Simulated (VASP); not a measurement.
# Rb: kinetic-energy density

Rb, Im-3m (no. 229), 1 atom in the cell. PBE; PAW potentials Rb_sv (PBE set).

## Input

INCAR:
```
SYSTEM = Rb
ALGO     = Normal         ! electronic algorithm
EDIFF    = 1E-7           ! SCF threshold, eV
ENCUT    = 520            ! plane-wave cutoff, eV
ISIF     = 2              ! what is computed and relaxed
ISMEAR   = 1              ! smearing method
LASPH    = .TRUE.         ! aspherical terms in the spheres
LCHARG   = .TRUE.         ! write CHGCAR
LREAL    = .FALSE.        ! projectors in reciprocal space
LTAU     = .TRUE.       
LWAVE    = .FALSE.        ! write WAVECAR
NELM     = 100            ! most SCF steps
PREC     = Accurate       ! precision mode
SIGMA    = 0.1            ! smearing width, eV
```

KPOINTS:
```
k-points
0
Gamma
  6 6 6
```

POSCAR:
```
Rb
1.0
   -2.8025000000      2.8025000000      2.8025000000
    2.8025000000     -2.8025000000      2.8025000000
    2.8025000000      2.8025000000     -2.8025000000
Rb
1
Direct
    0.0000000000      0.0000000000      0.0000000000
```

Commands:
```
cat potpaw_PBE.64/Rb_sv/POTCAR > POTCAR
mpirun -np 1 vasp_std > vasp.out
```

## Result

- Kinetic energy of the pseudo orbitals (eV): 186.10

VASP 6.6.1 took 8.6 s on 1 core (Intel Xeon Platinum 8488C (Sapphire Rapids)), a shared host.
